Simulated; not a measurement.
# RaF2 (fluorite): zero-pressure volume and bulk modulus with rPW86-PBE + rVV10

Aim: take the cell of RaF2 (fluorite) to zero pressure with rPW86-PBE + rVV10, then fit an equation of state.

Program: an electronic-structure code. Level of theory: DFT rPW86-PBE + rVV10, scalar-relativistic, plane waves, PAW. These are calculated values, not measurements.

1 further run of the same task is left out (it didn't finish).

**1. Starting point**

It takes space group Fm-3m (No. 225, cubic). The conventional cell has a = 6.368 Å, b = 6.368 Å, c = 6.368 Å, α = 90.00°, β = 90.00°, γ = 90.00°. Ra (site symmetry m-3m) is surrounded by 8 F at 2.76 Å. F (site symmetry -43m) has 4 Ra at 2.76 Å as nearest neighbours.

Structure file:

```cif
data_structure
_symmetry_space_group_name_H-M 'P 1'
_symmetry_Int_Tables_number 1
_cell_length_a 4.5029
_cell_length_b 4.5029
_cell_length_c 4.5029
_cell_angle_alpha 60.000
_cell_angle_beta 60.000
_cell_angle_gamma 60.000
_cell_volume 64.56
loop_
_atom_site_label
_atom_site_type_symbol
_atom_site_fract_x
_atom_site_fract_y
_atom_site_fract_z
_atom_site_occupancy
Ra1 Ra 0.00000 0.00000 0.00000 1
F1 F 0.25000 0.25000 0.25000 1
F2 F 0.75000 0.75000 0.75000 1
```

At PBE, an earlier run found 1.87 GPa for this cell of 21.519 Å³/atom (6×6×6 mesh), gap on the mesh 6.09 eV.

**2. At the given cell**

The input, input.yaml:

```yaml
crystal:
  lattice:
    - [0.0, 3.1840005424, 3.1840005424]
    - [3.1840005424, 0.0, 3.1840005424]
    - [3.1840005424, 3.1840005424, 0.0]
  atoms:
    - { symbol: Ra, position: [0.0, 0.0, 0.0] }
    - { symbol: F, position: [0.25, 0.25, 0.25] }
    - { symbol: F, position: [0.75, 0.75, 0.75] }
basis:
  ecutwfc: 600
  ecutrho_ratio: 5
kpoints:
  mp_grid: { grid: [6, 6, 6] }
hamiltonian:
  xc: { exchange: rpw86, correlation: pbe }
  dispersion: rvv10
scf:
  occupations: { method: gaussian, width: 0.05 }
output:
  forces: true
  stress: true
  eigenvalues: true
```

Command:

```sh
> dft run input.yaml --threads 4 --pin off --max-ram 6144MiB --backend cpu --events-out ev --progress --plain --runs-dir out
```

The runs that follow: A step to a new volume; A step to a new volume; Volume × 0.98 of the new zero; Volume × 1.02 of the new zero; Volume × 0.96 of the new zero; Volume × 1.04 of the new zero.

**Question.** What will these runs give? Wanted: V0; B0; gap on the mesh.

As calculated:

```
       quantity           value
             V0  21.866 Å³/atom
             B0          56 GPa
gap on the mesh         5.54 eV
    time in all            10 s
```

rPW86-PBE + rVV10 puts the minimum at 21.87 Å³/atom, +1.6 % from the cell given, which stood at 1.9 GPa under PBE, with a bulk modulus of 56 GPa. The PAW datasets were made for PBE. Spin–orbit coupling is left out, though the cell holds Ra; in elements this heavy it can shift levels and gaps by tenths of an eV.

Timing: 8 of the runs behind this (inputs of 3 atoms) took 0.88 to 1.5 s of wall time each (median 1.5 s), on 4 threads of Arm Neoverse V2. Of these: PBE single point, 0.88 s. The hosts were shared, so the times are rough. The program was a development build.
